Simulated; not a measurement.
Computed with DFT PBE, scalar-relativistic, plane waves, PAW. All cells share a 420 eV cutoff and Γ-centred k meshes spaced at most about 0.3 Å⁻¹ (about 0.25 or finer for metals, 2π included). No spin polarisation.

Each guess is relaxed in cell and atoms at zero pressure, on a coarse mesh first where it starts far from rest and then on a converged one. The steps can't lower the symmetry of the start, but it can rise. Energies are static (0 K, no zero-point motion).

Two unrelaxed guesses for Cd₂Se₃S:

A.

```yaml
crystal:
  lattice:
    - [6.66375, 0.00000, 0.00000]
    - [-3.33188, 5.77098, 0.00000]
    - [0.00000, 0.00000, 3.81741]
  atoms:
    - { symbol: Cd, position: [0.33333, 0.66667, 0.00000] }
    - { symbol: Cd, position: [0.66667, 0.33333, 0.00000] }
    - { symbol: Se, position: [0.50000, 0.00000, 0.50000] }
    - { symbol: Se, position: [0.50000, 0.50000, 0.50000] }
    - { symbol: Se, position: [0.00000, 0.50000, 0.50000] }
    - { symbol: S, position: [0.00000, 0.00000, 0.00000] }
```

B.

```yaml
crystal:
  lattice:
    - [3.43256, 1.98179, 4.05927]
    - [-3.43256, 1.98179, 4.05927]
    - [0.00000, -3.96358, 4.05927]
  atoms:
    - { symbol: Cd, position: [0.72803, 0.72803, 0.72803] }
    - { symbol: Cd, position: [0.27197, 0.27197, 0.27197] }
    - { symbol: Se, position: [0.50000, 0.50000, 0.00000] }
    - { symbol: Se, position: [0.00000, 0.50000, 0.50000] }
    - { symbol: Se, position: [0.50000, 0.00000, 0.50000] }
    - { symbol: S, position: [0.00000, 0.00000, 0.00000] }
```

Question: Which guess leads to the lower structure, and by how much?

Answer: A ends lower, by 89 meV/atom. A: P6/mmm at 24.5 Å³/atom → P6/mmm at 23.4 Å³/atom; B: R-3m at 27.6 Å³/atom → R-3m at 25.4 Å³/atom. Counting S or Se atoms around Cd (for each partner element, those within 1.25 times its shortest distance or 1.15 times the sum of covalent radii, where it is the nearest in units of that sum or under 1.3; the shortest distance is added where it exceeds 1.18 times the sum of covalent radii), the end of A has Cd 9 from 3.1 Å and the end of B has Cd 4. End of A. Conventional cell: a = 5.331 Å, c = 5.696 Å. Around Cd lie 3 Cd at 3.08 Å, 3 S at 3.08 Å and 6 Se at 3.24 Å; around Se lie 4 Se at 2.67 Å and 4 Cd at 3.24 Å; S has 6 Cd at 3.08 Å. End of B. Conventional cell: a = 6.119 Å, c = 14.092 Å. Cd has 1 S at 2.52 Å and 3 Se at 2.80 Å; around Se lie 2 Cd at 2.80 Å, 4 Se at 3.06 Å and 2 S at 3.06 Å; around S lie 2 Cd at 2.52 Å and 6 Se at 3.06 Å.

Ends held by symmetry can be saddle points. Neither end is the lowest form computed: that has space group P-4m2 (No. 115) and lies 271 meV/atom below the better end. Even the lowest of the cells shown lies +0.17 eV/atom against the elements. Some candidate types were left out of the draw beforehand, so a known form may be missing.
